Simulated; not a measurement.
A trial form of DySb2S3

All numbers below come from DFT PBE, scalar-relativistic, plane waves, PAW, and for the lanthanide a 4f-in-core norm-conserving potential. Cutoff 630 eV, Gaussian smearing, Γ-centred meshes. Cell and atoms relax first on a coarse mesh, the cell is then made exact in the group found at 0.06 to 0.08 Å, and last on a converged mesh; the steps can't lower the symmetry of their start. No spin polarisation.

The guess for DySb2S3 was made by a generator: species swapped into a database cell of Sn2GeTe3 (P-3m1, No. 164), with Sb on the Sn sites, Dy on the Ge sites and S on the Te sites. Lengths were set from tabulated atomic sizes, so they are only a guess.

Space group P-3m1 (No. 164). a = 4.234 Å, b = 4.234 Å, c = 10.506 Å, α = 90.00°, β = 90.00°, γ = 120.00°
| atom | site | symmetry | x | y | z |
| --- | --- | --- | --- | --- | --- |
| Dy | 1b | -3m. | 0.0000 | 0.0000 | 0.5000 |
| Sb | 2d | 3m. | 0.3333 | 0.6667 | 0.8271 |
| S | 2d | 3m. | 0.3333 | 0.6667 | 0.3481 |
| S | 1a | -3m. | 0.0000 | 0.0000 | 0.0000 |

Formation energies are uncorrected and refer to the elements' standard structures at the same level.

Task: Where does the relaxation end?

Result: The symmetry stays P-3m1 (No. 164). The volume per atom shrinks by 10.9 %, from 27.2 to 24.2 Å³. The shortest distance goes from 2.92 Å (Dy–S) to 2.70 Å (Dy–S). The ratio c/a of the conventional cell changes by a factor of 1.28. Conventional cell: a = 3.750 Å, c = 11.926 Å. Around Dy lie 6 S at 2.70 Å; around Sb lie 3 S at 2.88 Å, 3 S at 3.27 Å and 6 Sb at 3.75 Å; S on a site of symmetry 3m is surrounded by 3 Dy at 2.70 Å and 3 Sb at 3.27 Å; S on a site of symmetry -3m has 6 Sb at 2.88 Å.

```cif
data_structure
_symmetry_space_group_name_H-M 'P-3m1'
_symmetry_Int_Tables_number 164
_cell_length_a 3.7505
_cell_length_b 3.7505
_cell_length_c 11.9261
_cell_angle_alpha 90.000
_cell_angle_beta 90.000
_cell_angle_gamma 120.000
_cell_volume 145.28
loop_
_atom_site_label
_atom_site_type_symbol
_atom_site_symmetry_multiplicity
_atom_site_Wyckoff_symbol
_atom_site_fract_x
_atom_site_fract_y
_atom_site_fract_z
_atom_site_occupancy
Dy1 Dy 1 b 0.00000 0.00000 0.50000 1
Sb1 Sb 2 d 0.33333 0.66667 0.84030 1
S1 S 2 d 0.33333 0.66667 0.36483 1
S2 S 1 a 0.00000 0.00000 0.00000 1
```

Task: Give its energy and gap.

Result:

| Item | Value |
| --- | --- |
| Energy over the elements | −0.65 eV/atom |
| Gap on the 12×12×4 mesh of the 6-atom cell | 0 eV (a metal) |

The last run used Gaussian smearing of 0.10 eV. No dispersion correction is applied, so the spacing and binding between layers, chains or molecules are poorly described. These runs have no spin–orbit coupling, which can matter for Sb. An odd number of valence electrons (the lanthanide is held trivalent, its 4f shell in the core) allows no gap without spin; another valence of the lanthanide, a larger cell or a magnetic state could open one. The reference form of S is held partly by dispersion forces, which this level lacks. Symmetry constrained the relaxation, so the result can be a saddle point. Another cell of the same search, in Cmmm, lies 29 meV/atom lower, so this cell isn't the stable form at this level.

The lanthanide is trivalent by construction, without f bands, f moments or other valences. The reference runs of the other elements, and any phases without the lanthanide, used 420 eV, which shifts energies against them by under 10 meV/atom. The lanthanide's reference is the lowest of its hcp, dhcp and fcc cells.

Time and hardware: 3 of the runs behind this (PBE cell relaxation; inputs of 6 atoms) took 47 s to 9.1 min of wall time each, on one thread of Arm Neoverse V2. Launch command: `dft run input.yaml --threads 1 --pin off --max-ram 2816MiB --backend cpu --events-out ev --progress --plain --runs-dir out`. The hosts were shared, and the program was a development build.
